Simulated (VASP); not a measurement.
LiBr:

```
Li Br
1.0
     3.73961    0.00000    0.00000
    -1.86980    3.23860    0.00000
     0.00000    0.00000    6.16134
Li Br
2 2
Direct
  0.00000 0.00000 0.00000
  0.00000 0.00000 0.50000
  0.33333 0.66667 0.75000
  0.66667 0.33333 0.25000
```

The cell was built by a generator and needn't be a form met in nature.

| Quantity | Value |
| --- | --- |
| Program | VASP 6.6.1 |
| Task | relaxation of cell and atoms |
| Functional | PBE |
| Potentials or basis | VASP PAW PBE potentials, release 64 (Li_sv, Br) |
| Cutoff | 600 eV |
| k mesh | 6 × 6 × 4 |
| Occupations | gaussian, width 0.02 eV |
| Spin | no spin polarisation |

At the start: pressure 3.6 GPa; volume 18.66 Å³/atom.

Where does the relaxation end?

Over 8 steps the energy falls by 22.6 meV/atom and the volume is 20.79 Å³/atom (+11.4 %); space group P6_3/mmc (No. 194, to 0.05 Å).

The path:
```csv
step,energy change (eV),largest force (eV/Å),pressure (GPa),volume (Å³)
1,0.0000,0.0000,3.61,74.62
2,-0.0720,0.0000,1.43,79.25
3,-0.0896,0.0000,-0.18,83.86
4,-0.0898,0.0000,-0.03,83.36
5,-0.0898,0.0000,0.02,83.18
6,-0.0901,0.0000,0.04,83.17
7,-0.0902,0.0000,0.05,83.16
8,-0.0903,0.0000,0.05,83.15
```

Final structure:
```cif
data_structure
_symmetry_space_group_name_H-M 'P 1'
_symmetry_Int_Tables_number 1
_cell_length_a 3.8585
_cell_length_b 3.8585
_cell_length_c 6.4486
_cell_angle_alpha 90.000
_cell_angle_beta 90.000
_cell_angle_gamma 120.000
_cell_volume 83.15
loop_
_atom_site_label
_atom_site_type_symbol
_atom_site_fract_x
_atom_site_fract_y
_atom_site_fract_z
_atom_site_occupancy
Li1 Li 0.00000 0.00000 0.00000 1
Li2 Li 0.00000 0.00000 0.50000 1
Br1 Br 0.33333 0.66667 0.75000 1
Br2 Br 0.66667 0.33333 0.25000 1
```

Caveat: the cutoff is under 1.25 times the usual one of these potentials, so pressure, stress and relaxed cells hold a basis-set (Pulay) error.

The PBE cell relaxation behind this (4 atoms in its input) took 80 s on one MPI rank of Intel Xeon Platinum 8488C (Sapphire Rapids). Command: `mpirun -np 1 vasp_std > vasp.out`. The host was shared, so the time is rough.
